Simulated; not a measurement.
# All-electron card of AsP

```
As P
1.0
     4.44220    0.00000    0.00000
    -2.22110    3.84706    0.00000
     0.00000    0.00000    5.45984
As P
2 2
Direct
  0.33333 0.66667 0.97176
  0.66667 0.33333 0.47176
  0.33333 0.66667 0.40424
  0.66667 0.33333 0.90424
```

Atoms are numbered in the order listed.

The conventional cell has a = 4.442 Å, b = 4.442 Å, c = 5.460 Å, α = 90.00°, β = 90.00°, γ = 120.00°. Around As (atom 1) lie 4 P at 2.36 to 2.59 Å. P (atom 3) has 4 As at 2.36 to 2.59 Å as nearest neighbours.

The cell was built from the wurtzite type and relaxed in the same program, and has space group P6_3mc; it needn't be a known or the stable phase.

All numbers are computed: DFT, PBE, all-electron LAPW, scalar-relativistic; DFT, PBE, PAW with the program's default frozen-core files, scalar-relativistic.

For LAPW: a Γ-centred 12×12×7 k mesh, Fermi–Dirac smearing of 0.05 eV, basis error target 1 meV/atom, no spin polarisation. PAW takes a cutoff of 420 eV at this cell. The runs share mesh, smearing and spin set-up. Values come from LAPW unless marked.

```yaml
Band_gap: "none: bands cross the Fermi level, a metal"
Density_of_states_at_the_Fermi_level_0.2_eV_bin: 1.43 states/eV per cell
Löwdin_charges_with_0.20_e_of_the_cell_spilling_out_of_the_atomic_basis_so_their_sizes_and_signs_hang_on_that_basis: As1 0.15, P3 -0.05 e
Bader_charges_from_the_PAW_run: As1 +0.23, P3 -0.23 e
Volume_per_atom: 23.33 Å³
Pressure_at_this_cell: 0.1 kbar
```

Time and hardware: of two timed runs behind this (inputs of 4 atoms), the shorter took 72 s of wall time and the longer 2.7 min, on one thread (processor not recorded). The program was a development build.
